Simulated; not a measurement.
# CuO: all-electron results

```
Cu O
1.0
     2.63683    0.00000    0.00000
     0.00000    2.63683    0.00000
     0.00000    0.00000    2.63683
Cu O
1 1
Direct
  0.00000 0.00000 0.00000
  0.50000 0.50000 0.50000
```

Atom numbers follow the list: Cu1, O2.

The structure comes from a relaxation in the same program, started in the CsCl type, and has space group Pm-3m. Whether it is a known phase or the ground state wasn't checked.

Levels of theory: DFT, PBE, all-electron LAPW, scalar-relativistic; DFT, PBE, PAW with the program's default frozen-core files, scalar-relativistic.

For LAPW: a Γ-centred 12×12×12 k mesh, Fermi–Dirac smearing of 0.08 eV, basis error target 0.25 meV/atom, no spin polarisation. PAW takes a cutoff of 420 eV at this cell. The runs share mesh, smearing and spin set-up. Values come from LAPW unless marked.

| Property | Result |
| --- | --- |
| Band gap | none: with an odd electron count and no spin polarisation the bands can't all be full, a metal in this set-up (spin order or a larger cell could open a gap) |
| Density of states at the Fermi level (0.2 eV bin) | 3.47 states/eV per cell |
| Löwdin charges (with 0.12 e of the cell spilling out of the atomic basis, so their sizes and signs hang on that basis) | Cu1 0.97, O2 -0.85 e |
| Bader charges (from the PAW run) | Cu1 +0.95, O2 -0.95 e |
| Volume per atom | 61.9 bohr³ |
| Pressure at this cell | -0.02 GPa |

Time and hardware: of two timed runs behind this (inputs of 2 atoms), the shorter needed 12 s of wall time and the longer 21 s, on one thread of Arm Neoverse V2. Launch command: `dft run input.yaml --threads 1 --pin off --max-ram 2048MiB --backend cpu --events-out ev --progress --plain --runs-dir out`. The hosts were shared, so the times are rough. The program was a development build.
